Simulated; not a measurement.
## 6 guesses for HoAs and where they end

These are results of DFT PBE, scalar-relativistic, plane waves, PAW, and for the lanthanide a 4f-in-core norm-conserving potential, not measurements. Settings: cutoff 690 eV, Γ-centred meshes spaced at most about 0.3 Å⁻¹, and about 0.25 Å⁻¹ or finer for metals (2π included), Gaussian smearing. No spin polarisation in the final relaxations.

Each guess was relaxed in cell and atoms at zero pressure, within the symmetry of its start. These are static total energies at zero pressure. Coordination counts As atoms around Ho (those within 1.25 times the shortest such distance or 1.15 times the sum of covalent radii, 1.27 where that leaves under three; a plus sign parts nearer from farther groups).

```
guess  made from  start group  V start (Å³/atom)                                         end group  V end (Å³/atom)  coordination at the end  gap on mesh (eV)  E over the lowest end (meV/atom)
    1  TaNb type         Cmmm               26.9                                              Cmmm             23.1                   Ho 4+4                 0                               419
    2  LiIn type        Fd-3m               25.8                                                 ?                ?                        ?                 ?                                 ?
    3   ZrP type        Fm-3m               24.4                                 Fm-3m (rock salt)             24.2                     Ho 6                 0                                 0
    4  DyTl type        Pm-3m               21.9                          Pm-3m (caesium chloride)             22.4                     Ho 8                 0                               493
    5   VRu type       P4/mmm               24.2  P4/mmm (tetragonally distorted caesium chloride)             22.0                     Ho 8                 0                               501
    6  LiPt type        P-6m2               24.2                          P-6m2 (tungsten carbide)             25.1                     Ho 6                 0                               305
```

Guess 2 as it starts:

Space group Fd-3m:1 (No. 227). a = 7.448 Å, b = 7.448 Å, c = 7.448 Å, α = 90.00°, β = 90.00°, γ = 90.00°
```csv
atom,site,symmetry,x,y,z
Ho,8b,-43m,0.0000,0.0000,0.5000
As,8a,-43m,0.5000,0.0000,0.5000
```

Question: Fill in the missing row: what does this guess relax into, and where does it rank?

Answer: It ends in the NaTl (B32) type, space group Fd-3m (No. 227), with a = 7.063 Å, 22.0 Å³/atom and no gap. It lies 1.23 eV/atom over the lowest end, above guess 5 and so the highest of the set. Counting As atoms around Ho, this end has Ho 4+6 and the lowest (guess 3) has Ho 6.

```
Ho As
1.0
     0.00000    3.53132    3.53132
     3.53132    0.00000    3.53132
     3.53132    3.53132    0.00000
Ho As
2 2
Direct
  0.00000 0.00000 0.00000
  0.25000 0.25000 0.25000
  0.50000 0.50000 0.50000
  0.75000 0.75000 0.75000
```

The zero of energy is the elements' standard structures at the same level; no fitted shifts are applied.

Question: Is the lowest end bound against the elements?

Answer: Yes: its formation energy is −1.55 eV/atom. Whether it is stable depends on the other phases of the system, which aren't compared here.

The k mesh leaves some 4 meV/atom of noise in the energy of each metallic cell. The zero gap of P-6m2 may come from the functional, which often closes small gaps, or the cell may be a true semimetal. The reference form of As is held partly by dispersion forces, which this level lacks. Cells relaxed within their symmetry can be saddle points. The part of the Crystallography Open Database at hand lists HoAs in space group No. 225; sharing a group (Fm-3m) doesn't make a cell the listed structure. Some structure types and database cells were kept out of the candidates from the start, so a known form may be missing.

The lanthanide is trivalent by construction, without f bands, f moments or other valences. The reference runs of the other elements, and any phases without the lanthanide, used 420 eV, which shifts energies against them by under 10 meV/atom. The lanthanide's reference is the lowest of its hcp, dhcp and fcc cells.

Cost: 6 of the runs behind this (PBE cell relaxation; inputs of 2 to 4 atoms) took 61 s to 5.4 min of wall time each (median 3 min), on one thread of Arm Neoverse V1. Launch command: `dft run input.yaml --threads 1 --pin off --max-ram 2560MiB --backend cpu --events-out ev --progress --plain --runs-dir out`. The hosts were shared, and the program was a development build.
